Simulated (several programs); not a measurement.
## CrOSe (Janus 2H monolayer) from semi-empirical methods to plane-wave DFT

A free-standing Janus 2H monolayer of CrOSe, relaxed with r2SCAN in the unnamed code, was computed with several methods. The sheet's in-plane cell has a = 2.918 Å, b = 2.918 Å (γ = 120.0°), and its outermost atoms lie 2.68 Å apart along the normal. Cr has 3 O at 1.95 Å and 3 Se at 2.40 Å; O has 3 Cr at 1.95 Å; Se has 3 Cr at 2.40 Å. No spin polarisation. The prototype was imposed, so other structures may be more stable.

```cif
data_structure
_symmetry_space_group_name_H-M 'P 1'
_symmetry_Int_Tables_number 1
_cell_length_a 2.9179
_cell_length_b 2.9179
_cell_length_c 29.6375
_cell_angle_alpha 90.000
_cell_angle_beta 90.000
_cell_angle_gamma 120.000
_cell_volume 218.54
loop_
_atom_site_label
_atom_site_type_symbol
_atom_site_fract_x
_atom_site_fract_y
_atom_site_fract_z
_atom_site_occupancy
Cr1 Cr 0.33333 0.66667 0.31189 1
O1 O 0.66667 0.33333 0.34474 1
Se1 Se 0.66667 0.33333 0.25438 1
```
Periodic in the plane only; c spans the vacuum.

Gaps and times are for a single point on this cell. Times are rough, from shared hosts (Arm Neoverse V1; Arm Neoverse V2), and each method has its own mesh and cell size. PM6 (MOPAC), PM7 (MOPAC), GFN1-xTB (tblite), GFN2-xTB (tblite) treat a cluster of cells at its zone centre, which samples few k points: where these miss a band edge, the gap comes out too large for that reason alone. Gaps from k meshes are read at a limited set of points (mesh, symmetry points, PBE's band edges), so each method's own least gap may be somewhat smaller. xTB and the PM methods were fitted mostly to molecules, and can miss a solid's gap by electronvolts. Minimal bases can be far off for gaps. Times of the plane-wave rungs are withheld (a dash), since they come from other jobs, hosts and meshes; the meshes of hybrids and Hartree-Fock don't converge their gaps to the digits shown. The open d shell was run without spin, which may not be the ground state of these methods, hybrids least of all. d marks a direct gap, i an indirect one (no mark: not told apart), a dash a value that wasn't computed or didn't pass its checks.

```json
{"method": "GFN1-xTB (tblite)", "kind": "tight binding", "gap (eV)": "0", "atoms computed": "cluster", "processor time": "–"}
{"method": "GFN2-xTB (tblite)", "kind": "tight binding", "gap (eV)": "0", "atoms computed": "cluster", "processor time": "–"}
{"method": "light PBE (260 eV, its own mesh)", "kind": "light plane-wave", "gap (eV)": "overlap 0.33", "atoms computed": "3", "processor time": "2.9 s"}
{"method": "PM7 (MOPAC)", "kind": "semi-empirical", "gap (eV)": "4.81", "atoms computed": "cluster", "processor time": "–"}
{"method": "PBE/single zeta (GPAW)", "kind": "small basis", "gap (eV)": "overlap 0.67", "atoms computed": "3", "processor time": "–"}
{"method": "PM6 (MOPAC)", "kind": "semi-empirical", "gap (eV)": "3.73", "atoms computed": "cluster", "processor time": "–"}
{"method": "PBE", "kind": "semilocal", "gap (eV)": "overlap 0.30", "atoms computed": "3", "processor time": "–"}
{"method": "LDA", "kind": "semilocal", "gap (eV)": "overlap 0.32", "atoms computed": "3", "processor time": "–"}
{"method": "r2SCAN", "kind": "semilocal", "gap (eV)": "overlap 0.31", "atoms computed": "3", "processor time": "–"}
{"method": "PBE+SOC", "kind": "semilocal", "gap (eV)": "overlap 0.31", "atoms computed": "3", "processor time": "–"}
{"method": "PBE0", "kind": "hybrid", "gap (eV)": "0.70 i", "atoms computed": "3", "processor time": "–"}
```

With PBE and r2SCAN the bands overlap or touch, or nearly. Semilocal functionals can close a real gap, so this doesn't show a metal; small gaps of other methods may in turn close between the points read or with spin-orbit coupling, and the solid may be a semimetal.

Only the rows marked +SOC include spin-orbit coupling.
